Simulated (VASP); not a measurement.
Crystal: MnBr2.

```
Mn Br
1.0
     0.00000    3.34348    3.34348
     3.34348    0.00000    3.34348
     3.34348    3.34348    0.00000
Mn Br
1 2
Direct
  0.00000 0.00000 0.00000
  0.25000 0.25000 0.25000
  0.75000 0.75000 0.75000
```

The cell comes from a database or a generator and needn't be the stable form of this composition.

Base run:

* Program: VASP 6.6.1
* Functional: PBEsol
* Potentials or basis: VASP PAW PBE potentials, release 64 (Mn_pv, Br)
* Cutoff: 520 eV
* k mesh: 5 × 5 × 5
* Occupations: gaussian, width 0.05 eV
* Spin: no spin polarisation
* Hubbard terms: Mn d U = 5 eV

Its results: band gap on the k mesh none (metal or under the smearing width); pressure -7.0 GPa.

**Question.** The run is repeated on the same cell with these changes: spin from no spin polarisation to collinear spin, random start; further incar settings from ALGO = Fast; EDIFF = 1e-06 to ALGO = Normal; EDIFF = 1e-06; NBANDS = 24. What comes out?

**Answer.** Band gap on the k mesh 1.43 eV, indirect (least direct gap 2.41 eV); pressure 1.2 GPa; net moment -5.00 μB per cell; site moments Mn -4.66; Br -0.03 μB.

Caveats: the PAW data sets were made with another functional, which shifts forces and pressure a little; an odd number of electrons without spin polarisation forces a metal (some runs); a magnetic or distorted state may lie lower (some runs); U without spin polarisation on a metal has little footing (some runs); an odd mesh through Γ misses points on the zone boundary, where band edges often lie (some runs).

Timing: of two timed runs behind this (PBEsol+U single point; inputs of 3 atoms), the shorter took 9.3 s of wall time and the longer 19 s, on one MPI rank of Intel Xeon 6975P-C (Granite Rapids). Launch command: `mpirun -np 1 vasp_std > vasp.out`. The hosts were shared with other jobs.
